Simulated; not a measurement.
Level of theory: DFT PBE, scalar-relativistic, plane waves, PAW. All cells share a 420 eV cutoff and Γ-centred k meshes spaced at most about 0.3 Å⁻¹ (about 0.25 or finer for metals, 2π included). No spin polarisation.

Each guess is relaxed in cell and atoms at zero pressure, on a coarse mesh first where it starts far from rest and then on a converged one. The steps can't lower the symmetry of the start, but it can rise. Energies are static (0 K, no zero-point motion).

Two unrelaxed guesses for Zn3GeN:

A.

```yaml
crystal:
  lattice:
    - [4.16512, 0.00000, 0.00000]
    - [-2.08256, 3.60710, 0.00000]
    - [0.00000, 0.00000, 5.21151]
  atoms:
    - { symbol: Zn, position: [0.50000, 0.00000, 0.50000] }
    - { symbol: Zn, position: [0.00000, 0.50000, 0.50000] }
    - { symbol: Zn, position: [0.50000, 0.50000, 0.50000] }
    - { symbol: Ge, position: [0.00000, 0.00000, 0.50000] }
    - { symbol: N, position: [0.00000, 0.00000, 0.00000] }
```

B.

```yaml
crystal:
  lattice:
    - [3.97292, 0.00000, 0.00000]
    - [-1.98646, 3.44065, 0.00000]
    - [0.00000, 0.00000, 4.96441]
  atoms:
    - { symbol: Zn, position: [0.66667, 0.33333, 0.74495] }
    - { symbol: Zn, position: [0.66667, 0.33333, 0.25505] }
    - { symbol: Zn, position: [0.33333, 0.66667, 0.50000] }
    - { symbol: Ge, position: [0.00000, 0.00000, 0.50000] }
    - { symbol: N, position: [0.33333, 0.66667, 0.00000] }
```

Question: Which guess leads to the lower structure, and by how much?

Answer: A ends lower, by 199 meV/atom. A: P6/mmm at 15.7 Å³/atom → P6/mmm at 18.2 Å³/atom; B: P-6m2 at 13.6 Å³/atom → P-6m2 at 16.1 Å³/atom. The shortest distance is 1.90 Å (Ge–N) in the end of A and 2.27 Å (Zn–Ge) in the end of B. End of A. Conventional cell: a = 5.262 Å, c = 3.803 Å. Zn is surrounded by 4 Zn at 2.63 Å and 2 Ge at 2.63 Å; Ge is surrounded by 2 N at 1.90 Å and 6 Zn at 2.63 Å; N is surrounded by 2 Ge at 1.90 Å. End of B. Conventional cell: a = 3.929 Å, c = 6.017 Å. Around Zn on a site of symmetry 3m lie 1 Zn at 2.35 Å, 3 N at 2.55 Å, 3 Zn at 2.92 Å and 3 Ge at 2.92 Å; Ge has 3 Zn at 2.27 Å and 6 Zn at 2.92 Å; around N lie 6 Zn at 2.55 Å and 2 Zn at 3.01 Å; 1 more site not described.

Ends held by symmetry can be saddle points. Neither end is the lowest form computed: that has space group P4mm (No. 99) and lies 0.46 eV/atom below the better end. Even the lowest of the cells shown lies +0.66 eV/atom against the elements. Some types were kept out of the candidates beforehand, so the set may lack a known form.
